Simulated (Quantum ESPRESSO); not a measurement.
TePd:

```
Pd Te
1.0
     4.51725    0.00000    0.00000
     0.00000    4.51725    0.00000
     0.00000    0.00000    6.61412
Pd Te
2 2
Direct
  0.00000 0.00000 0.00000
  0.50000 0.50000 0.00000
  0.50000 0.00000 0.26700
  0.00000 0.50000 0.73300
```

The cell was built by a generator and needn't be a form met in nature.

Program: Quantum ESPRESSO 7.5. Alike in all runs: task single point; potentials or basis unnamed-code NC SR PBE; spin collinear, ferromagnetic start; Pd d U = 2 eV; cell as given; k mesh 4 × 4 × 3; cutoff (eV) 1116; smearing gaussian 0.05 eV.

Task: Order these runs on this cell by their pressure, lowest first.
A. level RPBE+U
B. level PBEsol+U
C. level PW91+U

Result: B (-11.5 GPa), C (-9.1 GPa), A (-7.3 GPa).

Caveats: the potentials were made for another functional, which shifts forces and pressure; this functional lacks dispersion, which binds the layers, so the pressure and a relaxed spacing across them are unreliable; the U is typed as a test and isn't derived for this compound.

Runs at the PBE level aren't shown here.

Wall time of the runs with 4 atoms in the input: PW91+U single point, 2.9 min; RPBE+U single point, 3.1 min; PBEsol+U single point, 3.1 min. They ran on 2 MPI ranks of Arm Neoverse V2. Each time covers all that its run computed. The hosts were shared with other jobs, which can slow a run.
